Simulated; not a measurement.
## Convergence notes, G0W0 on Si₃Ge (ordering on diamond)

An ordered 4-atom cell of Si₃Ge on the diamond lattice (R3m), relaxed with r2SCAN; one-shot G0W0 without spin-orbit coupling. (Calculated; spin-unpolarised; the phase may be known or hypothetical.)

```yaml
crystal:
  lattice:
    - [1.94265, 1.12159, 6.34097]
    - [-1.94265, 1.12159, 6.34097]
    - [0.00000, -2.24318, 6.34097]
  atoms:
    - { symbol: Si, position: [0.00134, 0.00134, 0.00134] }
    - { symbol: Si, position: [0.49871, 0.49871, 0.49871] }
    - { symbol: Si, position: [0.37501, 0.37501, 0.37501] }
    - { symbol: Ge, position: [0.87495, 0.87495, 0.87495] }
```

Gaps are read over the mesh points alone. G0W0 here is at a finite number of bands, screening cutoff and k mesh, not at the basis limit.
```csv
start,potentials,frequency model,mesh,empty bands,screening cutoff (eV),Kohn-Sham gap (eV),G0W0 gap (eV)
PBE,PAW,contour deformation,4×4×4,188,100,0.58,1.01
PBE,PAW,contour deformation,4×4×4,454,180,0.58,1.08
PBE,PAW,contour deformation,4×4×4,881,260,0.58,1.10
HSE06,PAW,contour deformation,4×4×4,454,180,1.18,1.31
r2SCAN,PAW,contour deformation,4×4×4,454,180,0.79,1.20
PBE0,PAW,contour deformation,4×4×4,454,180,1.81,1.46
PBE,PAW,Godby-Needs pole,4×4×4,454,180,0.58,1.05
PBE,PAW,contour deformation,6×6×6,134,80,0.59,0.97
PBE,norm-conserving,contour deformation,4×4×4,454,180,0.58,1.08
```

G0W0 moves the gap on the mesh from 0.58 eV (PBE) to 1.10 eV (Γ to F). Renormalisation factors Z lie between 0.74 and 0.78.

Raising bands and cutoff together moves the gap by +0.07 eV (100 to 180 eV), then +0.02 eV (180 to 260 eV); the last step is small, which bounds nothing strictly. Starting from HSE06 (1.18 eV against PBE's 0.58 eV) gives 1.31 eV, +0.23 eV from G0W0@PBE at the same screening cutoff. Starting from r2SCAN (0.79 eV against PBE's 0.58 eV) gives 1.20 eV, +0.12 eV from G0W0@PBE at the same screening cutoff. Starting from PBE0 (1.81 eV against PBE's 0.58 eV) gives 1.46 eV, +0.38 eV from G0W0@PBE at the same screening cutoff. The Godby-Needs plasmon pole differs from contour deformation by -0.03 eV. Norm-conserving potentials (wave cutoff 1061 eV against 420 eV) shift the quasiparticle gap by 0.00 eV and the PBE gap by 0.00 eV. On these meshes the dielectric constant comes out too large, which adds an error that these runs don't bound. r2SCAN runs take a wave cutoff of 500 eV.

The program warns that the k mesh is coarse for exact exchange in some of these runs, so their gaps aren't converged.

Cost: 9 timed runs behind this (inputs of 4 atoms) took 30 to 97 s of wall time each (median 47 s), on one NVIDIA H100 GPU, with 2 threads of AMD EPYC 7R13 (Zen 3). The hosts were shared, and the program was a development build.
